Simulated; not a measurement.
# Two states of NbNiF6

```
Nb Ni F
1.0
     0.00000    5.58075    0.00000
     5.58075    0.00000    0.00000
     2.79037    2.79037   -4.25743
Nb Ni F
1 1 6
Direct
  0.00000 0.00000 0.00000
  0.50000 0.50000 0.00000
  0.24400 0.24400 0.00000
  0.24400 0.75600 0.00000
  0.75600 0.75600 0.00000
  0.75600 0.24400 0.00000
  0.21600 0.21600 0.56800
  0.78400 0.78400 0.43200
```

Single point with r2SCAN, with U_eff = 2.91 eV on Nb d, U_eff = 2.01 eV on Ni d (all-electron-ortho-atomic projectors). Cutoff 500 eV, PAW datasets, 5×5×5 Γ-centred k mesh, fermi-dirac filling (width 0.1 eV).

State A: Nb1 up, Ni2 up (collinear spin). State B: Nb1 up, Ni2 down (collinear spin).

**Question.** Compare the two self-consistent states.

**Answer.** State A is lower by 1.2 meV an atom at zero smearing. So small a gap isn't resolved on this mesh where a state is a metal.

| state | free energy (meV/atom) | largest moment in a small sphere (μB) | net moment (μB/cell) | gap on mesh (eV) | pressure (GPa) | largest force (eV/Å) |
| --- | --- | --- | --- | --- | --- | --- |
| A | 0.0 | 1.62 | 2.59 | 0.09 (under the smearing) | 7.2 | 3.17 |
| B | 1.0 | 1.61 | 1.00 | 0.08 (under the smearing) | 7.2 | 3.14 |

Origin: a known structure type with other elements, at an estimated volume, so it need not be a known compound. Caveats: the exchange-correlation potential is rough where the density is thin; the Fermi level lies in a narrow band between gaps, which spin or distortion may split; another magnetic order, which this cell may not hold, can open a gap; atoms or cell far from equilibrium.

Timing: of two timed runs behind this (inputs of 8 atoms), the shorter took 3.7 min of wall time and the longer 5.7 min, on 2 threads (processor not recorded). The program was a development build.
